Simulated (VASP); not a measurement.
# Sn: nudged elastic band

Sn, defect, 15 atoms in the cell. PBE, nudged elastic band; PAW potentials Sn_d (PBE set).

Path: a Sn atom hops into a neighbouring Sn vacancy; Moving images: 3.

## Input

INCAR.step1:
```
SYSTEM = Sn
ALGO = Normal
EDIFF = 1E-6
EDIFFG = -0.02
ENCUT = 400
IBRION = 2
ISIF = 2
ISMEAR = 1
KPAR = 6
LASPH = .True.
LCHARG = .False.
LREAL = .False.
LWAVE = .False.
NELM = 100
NSW = 100
POTIM = 0.5
PREC = Normal
SIGMA = 0.1
```

INCAR.step3:
```
SYSTEM = Sn
ALGO = Normal
EDIFF = 1E-6
EDIFFG = -0.05
ENCUT = 400
IBRION = 1
IMAGES = 3
ISMEAR = 1
KPAR = 2
LASPH = .True.
LCHARG = .False.
LREAL = .False.
LWAVE = .False.
NELM = 100
NSW = 100
POTIM = 0.3
PREC = Normal
SIGMA = 0.1
SPRING = -5
```

KPOINTS:
```
Automatic mesh
0
Gamma
  4 4 4
  0 0 0
```

00/POSCAR:
```
Sn
1.0
    0.0000000000      6.4666856000      6.4666856000
    6.4666856000      0.0000000000      6.4666856000
    6.4666856000      6.4666856000      0.0000000000
Sn
15
Direct
    0.3601275707      0.3601275707      0.8898724293
    0.3601275707      0.8898724293      0.3601275707
    0.3601275707      0.8898724293      0.8898724293
    0.8898724293      0.3601275707      0.3601275707
    0.8898724293      0.3601275707      0.8898724293
    0.8898724293      0.8898724293      0.3601275707
    0.8750000000      0.8750000000      0.8750000000
    0.2765138367      0.2765138367      0.2765138367
    0.2765138367      0.2765138367      0.6704584898
    0.2765138367      0.6704584898      0.2765138367
    0.2631227610      0.7456257463      0.7456257463
    0.6704584898      0.2765138367      0.2765138367
    0.7456257463      0.2631227610      0.7456257463
    0.7456257463      0.7456257463      0.2631227610
    0.7456257463      0.7456257463      0.7456257463
```

01/POSCAR:
```
Sn
1.0
    0.0000000000      6.4666856000      6.4666856000
    6.4666856000      0.0000000000      6.4666856000
    6.4666856000      6.4666856000      0.0000000000
Sn
15
Direct
    0.3551337405      0.3551337405      0.9039568011
    0.3551337405      0.9039568011      0.3551337405
    0.3584817657      0.8851645150      0.8851645150
    0.9039568011      0.3551337405      0.3551337405
    0.8851645150      0.3584817657      0.8851645150
    0.8851645150      0.8851645150      0.3584817657
    0.8740101930      0.8740101930      0.8740101930
    0.2924234401      0.2924234401      0.2924234401
    0.2715201597      0.2715201597      0.6845424186
    0.2715201597      0.6845424186      0.2715201597
    0.2614768529      0.7409178609      0.7409178609
    0.6845424186      0.2715201597      0.2715201597
    0.7409178609      0.2614768529      0.7409178609
    0.7409178609      0.7409178609      0.2614768529
    0.7446359764      0.7446359764      0.7446359764
```

02/POSCAR:
```
Sn
1.0
    0.0000000000      6.4666856000      6.4666856000
    6.4666856000      0.0000000000      6.4666856000
    6.4666856000      6.4666856000      0.0000000000
Sn
15
Direct
    0.3501399104      0.3501399104      0.9180411729
    0.3501399104      0.9180411729      0.3501399104
    0.3568359607      0.8804566006      0.8804566006
    0.9180411729      0.3501399104      0.3501399104
    0.8804566006      0.3568359607      0.8804566006
    0.8804566006      0.8804566006      0.3568359607
    0.8730203860      0.8730203860      0.8730203860
    0.3083330434      0.3083330434      0.3083330434
    0.2665264826      0.2665264826      0.6986263473
    0.2665264826      0.6986263473      0.2665264826
    0.2598309448      0.7362099755      0.7362099755
    0.6986263473      0.2665264826      0.2665264826
    0.7362099755      0.2598309448      0.7362099755
    0.7362099755      0.7362099755      0.2598309448
    0.7436462065      0.7436462065      0.7436462065
```

03/POSCAR:
```
Sn
1.0
    0.0000000000      6.4666856000      6.4666856000
    6.4666856000      0.0000000000      6.4666856000
    6.4666856000      6.4666856000      0.0000000000
Sn
15
Direct
    0.3451460802      0.3451460802      0.9321255447
    0.3451460802      0.9321255447      0.3451460802
    0.3551901558      0.8757486863      0.8757486863
    0.9321255447      0.3451460802      0.3451460802
    0.8757486863      0.3551901558      0.8757486863
    0.8757486863      0.8757486863      0.3551901558
    0.8720305790      0.8720305790      0.8720305790
    0.3242426467      0.3242426467      0.3242426467
    0.2615328056      0.2615328056      0.7127102760
    0.2615328056      0.7127102760      0.2615328056
    0.2581850367      0.7315020902      0.7315020902
    0.7127102760      0.2615328056      0.2615328056
    0.7315020902      0.2581850367      0.7315020902
    0.7315020902      0.7315020902      0.2581850367
    0.7426564366      0.7426564366      0.7426564366
```

04/POSCAR:
```
Sn
1.0
    0.0000000000      6.4666856000      6.4666856000
    6.4666856000      0.0000000000      6.4666856000
    6.4666856000      6.4666856000      0.0000000000
Sn
15
Direct
    0.3401522500      0.3401522500      0.9462099165
    0.3401522500      0.9462099165      0.3401522500
    0.3535443508      0.8710407720      0.8710407720
    0.9462099165      0.3401522500      0.3401522500
    0.8710407720      0.3535443508      0.8710407720
    0.8710407720      0.8710407720      0.3535443508
    0.8710407720      0.8710407720      0.8710407720
    0.3401522500      0.3401522500      0.3401522500
    0.2565391286      0.2565391286      0.7267942048
    0.2565391286      0.7267942048      0.2565391286
    0.2565391286      0.7267942048      0.7267942048
    0.7267942048      0.2565391286      0.2565391286
    0.7267942048      0.2565391286      0.7267942048
    0.7267942048      0.7267942048      0.2565391286
    0.7416666667      0.7416666667      0.7416666667
```

POSCAR.step1:
```
Sn
1.0
    0.0000000000      6.4666856000      6.4666856000
    6.4666856000      0.0000000000      6.4666856000
    6.4666856000      6.4666856000      0.0000000000
Sn
15
Direct
    0.3750000000      0.3750000000      0.8750000000
    0.3750000000      0.8750000000      0.3750000000
    0.3750000000      0.8750000000      0.8750000000
    0.8750000000      0.3750000000      0.3750000000
    0.8750000000      0.3750000000      0.8750000000
    0.8750000000      0.8750000000      0.3750000000
    0.8750000000      0.8750000000      0.8750000000
    0.2500000000      0.2500000000      0.2500000000
    0.2500000000      0.2500000000      0.7500000000
    0.2500000000      0.7500000000      0.2500000000
    0.2500000000      0.7500000000      0.7500000000
    0.7500000000      0.2500000000      0.2500000000
    0.7500000000      0.2500000000      0.7500000000
    0.7500000000      0.7500000000      0.2500000000
    0.7500000000      0.7500000000      0.7500000000
```

POSCAR.step2:
```
Sn
1.0
    0.0000000000      6.4666856000      6.4666856000
    6.4666856000      0.0000000000      6.4666856000
    6.4666856000      6.4666856000      0.0000000000
Sn
15
Direct
    0.3750000000      0.3750000000      0.8750000000
    0.3750000000      0.8750000000      0.3750000000
    0.3750000000      0.8750000000      0.8750000000
    0.8750000000      0.3750000000      0.3750000000
    0.8750000000      0.3750000000      0.8750000000
    0.8750000000      0.8750000000      0.3750000000
    0.8750000000      0.8750000000      0.8750000000
    0.3750000000      0.3750000000      0.3750000000
    0.2500000000      0.2500000000      0.7500000000
    0.2500000000      0.7500000000      0.2500000000
    0.2500000000      0.7500000000      0.7500000000
    0.7500000000      0.2500000000      0.2500000000
    0.7500000000      0.2500000000      0.7500000000
    0.7500000000      0.7500000000      0.2500000000
    0.7500000000      0.7500000000      0.7500000000
```

Commands (each step's output is kept before the next begins):
```
cat potpaw_PBE.64/Sn_d/POTCAR > POTCAR
cp INCAR.step1 INCAR
cp POSCAR.step1 POSCAR
mpirun -np 6 vasp_std > vasp.out
cp POSCAR.step2 POSCAR
mpirun -np 6 vasp_std > vasp.out
# 00 and 04 hold the relaxed ends; the images between are interpolated (pair-distance (IDPP))
cp INCAR.step3 INCAR
mpirun -np 6 vasp_std > vasp.out
```

## Result

- Barrier (eV): 0.061
- Barrier of the reverse step (eV): 0.061
- Energy of the second end over the first (eV): 0.000
- Top of the path (share of its length): 0.50
- Length of the path (Å): 1.95
- Steps of the band: 3
- Ionic steps, all stages: 41
- Electronic steps, all stages: 421

Energy along the relaxed band:

| Image | Distance along the path (Å) | Energy above the first end (eV) | Slope along the path (eV/Å) | Largest force across the path (eV/Å) |
|---|---|---|---|---|
| 0 | 0.000 | 0.000 | relaxed end |  |
| 1 | 0.487 | 0.031 | 0.097 | 0.031 |
| 2 | 0.975 | 0.061 | -0.000 | 0.016 |
| 3 | 1.462 | 0.031 | -0.097 | 0.030 |
| 4 | 1.949 | -0.000 | relaxed end |  |

The cell is Sn (16 atoms) with one Sn atom missing.

The two ends have the same energy within 0.01 eV.

Limits: the cell holds 15 atoms, so the vacancy or interstitial meets its own images and the barrier isn't that of a lone defect; the middle image stays on the straight, symmetric line between the sites; a way around it wasn't tried.

VASP 6.6.1 took 2461 s on 6 cores (AMD EPYC 7R13 (Zen 3)), a shared host.
